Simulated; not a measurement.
A relaxed cell of SnGe is given with its symmetry left out. The cell was found from a structure generator's guess, not taken from experiment.

Theory: DFT PBE, scalar-relativistic, plane waves, PAW. Cutoff 420 eV, Γ-centred mesh, Gaussian smearing, no spin polarisation.

```
Sn Ge
1.0
     3.46430    0.00000    0.00000
     0.00000    3.46430    0.00000
     0.00000    0.00000    3.90916
Sn Ge
1 1
Direct
  0.00000 0.00000 0.50000
  0.50000 0.50000 0.00000
```

Energies over the elements count from the elements' standard structures at the same level, with no fitted energy shifts. The references include grey tin.

Question: Find its symmetry and describe it.

Answer: P4/mmm (No. 123), the tetragonally distorted caesium chloride type. Conventional cell: a = 3.464 Å, c = 3.909 Å. Sn is surrounded by 8 Ge at 3.13 Å, 4 Sn at 3.46 Å and 2 Sn at 3.91 Å; Ge has 8 Sn at 3.13 Å, 4 Ge at 3.46 Å and 2 Ge at 3.91 Å.

Question: How far does it lie from the elements in energy?

Answer: +0.22 eV/atom. A positive value: parting into the elements would lower its energy.

Question: Is it a metal?

Answer: Yes, bands cross the Fermi level on the 18×18×12 mesh.

The last run used an 18×18×12 mesh (in the run's order of axes) for its 2-atom cell and Gaussian smearing of 0.10 eV. Symmetry constrained the relaxation, so the result can be a saddle point. Another cell of SnGe relaxed alike, in I-4m2, lies 50 meV/atom lower, so this cell isn't the stable form at this level.

Wall times with 2 atoms in the input, where recorded: PBE single point, 3.6 s; PBE cell relaxation (2 runs), 6.2 to 16 min each. They ran on one thread of AMD EPYC (Zen 3). Launch command: `dft run input.yaml --threads 1 --pin off --max-ram 2560MiB --backend cpu --events-out ev --progress --plain --runs-dir out`. The times give a sense of scale, and aren't a controlled comparison. The hosts were shared, and the program was a development build.
